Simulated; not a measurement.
Method: DFT PBE, scalar-relativistic, plane waves, PAW. All cells share a 420 eV cutoff and Γ-centred k meshes spaced at most about 0.3 Å⁻¹ (about 0.25 or finer for metals, 2π included). Spin is collinear.

Each guess is relaxed in cell and atoms at zero pressure, on a coarse mesh first where it starts far from rest and then on a converged one. The steps can't lower the symmetry of the start, but it can rise. Energies are static (0 K, no zero-point motion).

Two unrelaxed guesses for Ni₃Pt₂:

A. (collinear spin from parallel moments)

```cif
data_structure
_symmetry_space_group_name_H-M 'C2/m'
_symmetry_Int_Tables_number 12
_cell_length_a 8.2310
_cell_length_b 3.6810
_cell_length_c 5.8202
_cell_angle_alpha 90.000
_cell_angle_beta 135.000
_cell_angle_gamma 90.000
_cell_volume 124.69
loop_
_atom_site_label
_atom_site_type_symbol
_atom_site_symmetry_multiplicity
_atom_site_Wyckoff_symbol
_atom_site_fract_x
_atom_site_fract_y
_atom_site_fract_z
_atom_site_occupancy
Ni1 Ni 2 a 0.00000 0.00000 0.00000 1
Ni2 Ni 4 i 0.90000 0.50000 0.60000 1
Pt1 Pt 4 i 0.20000 0.00000 0.80000 1
```

B. (collinear spin from parallel moments)

```cif
data_structure
_symmetry_space_group_name_H-M 'P-3m1'
_symmetry_Int_Tables_number 164
_cell_length_a 2.6094
_cell_length_b 2.6094
_cell_length_c 21.1464
_cell_angle_alpha 90.000
_cell_angle_beta 90.000
_cell_angle_gamma 120.000
_cell_volume 124.69
loop_
_atom_site_label
_atom_site_type_symbol
_atom_site_symmetry_multiplicity
_atom_site_Wyckoff_symbol
_atom_site_fract_x
_atom_site_fract_y
_atom_site_fract_z
_atom_site_occupancy
Ni1 Ni 2 d 0.33333 0.66667 0.95000 1
Ni2 Ni 2 d 0.33333 0.66667 0.35000 1
Ni3 Ni 2 d 0.33333 0.66667 0.55000 1
Pt1 Pt 2 d 0.33333 0.66667 0.15000 1
Pt2 Pt 2 d 0.33333 0.66667 0.75000 1
```

Question: Where do they end, and which end is lower?

Answer: A ends lower, by 133 meV/atom. A: C2/m at 12.5 Å³/atom → C2/m at 13.0 Å³/atom; B: P-3m1 at 12.5 Å³/atom → P-3m1 at 13.2 Å³/atom. Counting all near atoms (those within 1.25 times the shortest distance at each site; a plus sign parts nearer from farther groups), the end of A has Ni 12, Pt 12 and the end of B has Ni 12, Pt 9+3. End of A. Conventional cell: a = 8.250 Å, b = 3.742 Å, c = 5.849 Å, β = 134.1°. Ni on a site of symmetry 2/m has 6 Pt at 2.59–2.68 Å and 6 Ni at 2.62–2.67 Å; around Ni on a site of symmetry m lie 6 Pt at 2.57–2.67 Å and 6 Ni at 2.60–2.67 Å; Pt has 9 Ni at 2.57–2.68 Å and 3 Pt at 2.67–2.70 Å. End of B. Conventional cell: a = 2.677 Å, c = 21.304 Å. Ni on its first site is surrounded by 3 Ni at 2.45 Å, 3 Pt at 2.66 Å and 6 Ni at 2.68 Å; Ni on its second site is surrounded by 3 Ni at 2.46 Å, 3 Pt at 2.65 Å and 6 Ni at 2.68 Å; Pt on its first site has 3 Ni at 2.66 Å, 6 Pt at 2.68 Å and 3 Pt at 2.95 Å; 2 more sites not described.

Ends held by symmetry can be saddle points. These runs have no spin–orbit coupling, which can matter for Pt. Another magnetic order may lie lower.
